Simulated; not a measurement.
All numbers below come from DFT PBE, scalar-relativistic, plane waves, PAW. Settings: cutoff 420 eV, Γ-centred meshes spaced at most about 0.3 Å⁻¹, and about 0.25 Å⁻¹ or finer for metals (2π included), Gaussian smearing. No spin polarisation.

All energies are static (0 K, no zero-point motion).

Two forms of Al3Bi2O were relaxed alike.

A. Space group Pmm2 (No. 25), orthorhombic, a = 3.221 Å, b = 5.470 Å, c = 7.497 Å. Al on its first site is surrounded by 3 Al at 2.56–2.69 Å, 2 Al at 3.22 Å and 6 Bi at 3.36–3.37 Å; around Al on its second site lie 2 O at 1.87 Å, 1 Al at 2.56 Å, 4 Al at 3.22 Å, 4 Bi at 3.48 Å and 2 Bi at 4.05 Å; around Al on its third site lie 1 O at 1.85 Å, 2 Al at 2.69 Å and 4 Bi at 3.18 Å; Bi on its first site is surrounded by 2 Bi at 3.22 Å, 8 Al at 3.37–3.48 Å, 2 Bi at 3.48 Å and 2 O at 3.62 Å; O is surrounded by 3 Al at 1.85–1.87 Å, 2 O at 3.22 Å, 6 Bi at 3.62–3.78 Å, 2 Al at 3.71 Å and 2 Al at 3.85 Å; 1 more site not described.

B. Space group Amm2 (No. 38), orthorhombic, a = 10.277 Å, b = 3.245 Å, c = 8.591 Å. Al on a site of symmetry m is surrounded by 1 O at 2.02 Å, 1 Al at 2.59 Å and 3 Bi at 2.92–3.07 Å; around Al on a site of symmetry mm2 lie 2 O at 1.89 Å, 2 Al at 2.59 Å, 6 Al at 3.18–3.25 Å, 2 Bi at 3.31 Å and 1 O at 3.32 Å; around Bi lie 3 Al at 2.92–3.07 Å, 2 Bi at 3.25 Å, 1 Al at 3.31 Å, 2 O at 3.68 Å and 1 Bi at 3.74 Å; around O lie 2 Al at 1.89 Å, 2 Al at 2.02 Å, 2 O at 3.25 Å, 1 Al at 3.32 Å and 4 Bi at 3.68 Å.

**Question.** Which would you expect to be lower, and how large is the difference?

**Answer.** B is lower, by 76 meV/atom. A has space group Pmm2 (No. 25), 22.0 Å³/atom and no gap on its mesh; B has space group Amm2 (No. 38), 23.9 Å³/atom and no gap. Counting Al or Bi atoms around O (for each partner element, those within 1.25 times its shortest distance or 1.15 times the sum of covalent radii, where it is the nearest in units of that sum or under 1.3), A has O 3 and B has O 4. The lower one is the more open, so pressure narrows the difference. Both come from invented guesses.

These runs have no spin–orbit coupling, which can matter for Bi. Cells relaxed within their symmetry can be saddle points.
